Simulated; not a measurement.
A trial cell of Ga4Sb3As, before relaxation:

```xyz
8
Lattice="4.0533 0.0000 0.0000 0.0000 4.0533 0.0000 0.0000 0.0000 11.4645" Properties=species:S:1:pos:R:3 pbc="T T T"
Ga    2.0267    0.0000    7.1653
Ga    0.0000    2.0267   10.0314
Ga    2.0267    0.0000    1.4331
Ga    0.0000    2.0267    4.2992
Sb    0.0000    0.0000    8.5984
Sb    0.0000    0.0000    2.8661
Sb    2.0267    2.0267    5.7322
As    2.0267    2.0267    0.0000
```

Computed with DFT PBE, scalar-relativistic, plane waves, PAW. Cutoff 420 eV, Gaussian smearing, Γ-centred meshes. Cell and atoms relax first on a coarse mesh and then on a finer one. In between, the cell is made exact in the group found at 0.06 Å. In metals the finer mesh still leaves noise of several meV/atom or more. The steps can't lower the symmetry of their start. No spin polarisation.

A guess keeps its type if space group and coordination stay and the shape of the cell changes little (axis ratios within about 15 %, angles within 6°); the volume may change.

Question: Does this structure survive the relaxation?

Answer: It keeps its type. The symmetry stays P-4m2 (No. 115). The volume per atom grows by 20.5 %, from 23.5 to 28.4 Å³. The shortest distance goes from 2.48 Å (Ga–As and Ga–Sb) to 2.56 Å (Ga–As). The ratio c/a of the conventional cell changes by a factor of 1.00. Counting neighbours within 15 % of an atom's shortest distance, the start has As 4, Ga 4, Sb 4 and the end As 4, Ga 4, Sb 4.

The zero of energy is the elements' standard structures at the same level; no fitted shifts are applied.

Question: At what energy does it end?

Answer: −0.19 eV/atom. It lies below the elements, which doesn't yet make it stable against other compounds or structures.

The last run used a 10×10×4 mesh (in the run's order of axes) for its 8-atom cell and Gaussian smearing of 0.10 eV. Spin–orbit coupling, which can matter for Sb, is left out. The reference form of As is held partly by dispersion forces, which this level lacks. Symmetry constrained the relaxation, so the result can be a saddle point.

Wall-clock times with 8 atoms in the input, where recorded: PBE single point, 40 s; PBE cell relaxation (2 runs), 3.2 to 19 min each. They ran on one thread of Intel Xeon at 2.5 GHz (Skylake/Cascade Lake). Launch command: `dft run input.yaml --threads 1 --pin off --max-ram 2560MiB --backend cpu --events-out ev --progress --plain --runs-dir out`. This isn't a like-for-like benchmark. The hosts were shared with other jobs. The program was a development build.
